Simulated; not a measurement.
A crystal relaxed with r2SCAN has space group P3m1 (No. 156) and a = 3.125 Å, c = 10.073 Å.

| atom | site | x | y | z |
| --- | --- | --- | --- | --- |
| Al | 1b | 0.3333 | 0.6667 | 0.0019 |
| Al | 1b | 0.3333 | 0.6667 | 0.4951 |
| Al | 1c | 0.6667 | 0.3333 | 0.2487 |
| Ga | 1c | 0.6667 | 0.3333 | 0.7494 |
| Xx | 1b | 0.3333 | 0.6667 | 0.1902 |
| Xx | 1b | 0.3333 | 0.6667 | 0.6833 |
| Xx | 1c | 0.6667 | 0.3333 | 0.4369 |
| Xx | 1c | 0.6667 | 0.3333 | 0.9445 |

The r2SCAN gap is direct at Γ: 3.91 eV. The HSE06 gap is direct at Γ: 4.70 eV. Meshes: r2SCAN 12×12×4, HSE06 6×6×2. r2SCAN's ε∞ is 4.4 along x and y, 4.6 along z.

Question: Which element is Xx?
A. As
B. Sb
C. N
D. Bi

Answer: C. Xx is N: Al3GaN4 as one 8-atom ordering (P3m1) on the wurtzite lattice. Al is surrounded by 4 N at 1.89–1.90 Å; Al is surrounded by 4 N at 1.90 Å; Ga is surrounded by 4 N at 1.92–1.97 Å; N is surrounded by 4 Al at 1.90 Å; N is surrounded by 1 Al at 1.90 Å and 3 Ga at 1.92 Å; N is surrounded by 3 Al at 1.89 Å and 1 Ga at 1.97 Å.

No spin polarisation. The prototype was imposed, so other structures may be more stable.

The runs are scalar-relativistic, without spin-orbit coupling.

The meshes of the hybrids are coarse, so their gaps aren't converged to the digits shown.

Timing: 7 timed runs behind this (inputs of 8 atoms) needed 6.9 to 96 s of wall time each (median 38 s), on 4 threads of Arm Neoverse V1. For example: r2SCAN single point, 10 s; r2SCAN relaxation, 19 s; HSE06 single point, 47 s. This isn't a like-for-like benchmark. The hosts were shared, and the program was a development build.
